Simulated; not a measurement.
## A series in temperature on LiF

Results calculated with an electronic-structure code, not measured. Harmonic vibrational free energy, entropy and heat capacity at constant volume, per atom, from the force constants of a q mesh, imaginary modes left out; plane waves with PAW datasets, Gamma-centred k mesh.

Structure of every row (space group P4_3, No. 78):
```
CELL_PARAMETERS angstrom
5.58510 0.00000 0.00000
0.00000 5.58510 0.00000
0.00000 0.00000 2.93550
ATOMIC_POSITIONS crystal
Li 0.10143 0.33393 0.24558
Li 0.89857 0.66607 0.74558
Li 0.66607 0.10143 0.99558
Li 0.33393 0.89857 0.49558
F 0.32676 0.12313 0.00442
F 0.67324 0.87687 0.50442
F 0.87687 0.32676 0.75442
F 0.12313 0.67324 0.25442
```

Settings of every row: functional PBE; dispersion none; spin none; wave cutoff 420 eV; k mesh 4x4x8; occupations fixed; smearing width 0 eV; pressure 0 GPa; phonon method linear response; q mesh 1x1x4.

Limits: coarse q mesh; phonon interpolation lacks quadrupole term; the cell comes from a prototype or a list of computed structures and needn't be the stable phase.

| row | temperature (K) | phonon heat capacity (kB/atom) | phonon entropy (kB/atom) | phonon free energy (meV/atom) |
| --- | --- | --- | --- | --- |
| 1 | 200 | 1.936 | 1.511 | 50 |
| 2 | 300 | 2.413 | 2.399 | 33 |
| 3 | 400 | 2.639 | 3.128 | 9.1 |
| 4 | 500 | ? | ? | ? |
| 5 | 600 | 2.828 | 4.24 | -54.9 |
| 6 | 700 | 2.872 | 4.68 | -93.4 |
| 7 | 800 | 2.901 | 5.065 | -135.4 |
| 8 | 900 | 2.921 | 5.408 | -180.6 |
| 9 | 1000 | 2.936 | 5.717 | -228.5 |

Question: what phonon heat capacity and phonon entropy should row 4 give?

Worked fit of phonon heat capacity. At high temperature a harmonic heat capacity falls short of its limit by a term in 1/T², so take t = (100 K / T)². The shown rows have t = 0.25, 0.11111, 0.0625, 0.02778, 0.02041, 0.01562, 0.01235, 0.01. Least squares give phonon heat capacity = 2.9937 − 6.0782 × t + 7.396 × t² kB/atom; a straight line predicts inner rows, each left out in turn, worse (root mean square 0.043 against 0.005 kB/atom). The rows lie off it by 0.000, 0.003, -0.004, -0.003, -0.001, 0.000, 0.001, 0.002, a smooth pattern that one more power would take up: the form is only approximate. The constant, 2.9937 kB/atom, is to be held against the harmonic limit of 3 k_B an atom. The withheld row has t = 0.04, so the fit gives 2.9937 − 6.0782 × (0.04) + 7.396 × (0.04)² = 2.762 kB/atom.

The calculation gave 2.759 kB/atom. The fit lies 0.003 kB/atom (0.3 % of the column's range) above it; its largest miss of a shown row is 0.004 kB/atom.

Worked fit of phonon entropy. Entropy rises as the heat capacity times the change of ln T, so take t = ln(T / 300 K). The shown rows have t = -0.4055, 0, 0.2877, 0.6931, 0.8473, 0.9808, 1.0986, 1.204. Least squares give phonon entropy = 2.4225 + 2.39962 × t + 0.29143 × t² kB/atom; a straight line predicts inner rows, each left out in turn, worse (root mean square 0.069 against 0.019 kB/atom). The rows lie off it by 0.014, -0.023, -0.009, 0.014, 0.015, 0.009, -0.002, -0.017 (root mean square 0.014 kB/atom), a smooth pattern that one more power would take up: the form is only approximate. The slope at t = 0, 2.4 kB/atom, estimates the heat capacity at 300 K. The withheld row has t = 0.5108, so the fit gives 2.4225 + 2.39962 × (0.5108) + 0.29143 × (0.5108)² = 3.724 kB/atom.

The calculation gave 3.731 kB/atom. The fit lies 0.007 kB/atom (0.17 % of the column's range) below it; its largest miss of a shown row is 0.023 kB/atom.

The other values of row 4: phonon free energy -20.5 meV/atom.

The PBE phonon run behind this needed 7.7 min of wall time on one thread of Arm Neoverse V1, with a peak memory of 0.96 GiB. Launch command: `dft run input.yaml --threads 1 --pin off --max-ram 2560MiB --backend cpu --events-out ev --progress --plain --runs-dir out`. The host was shared, so the time is rough. The program was a development build.
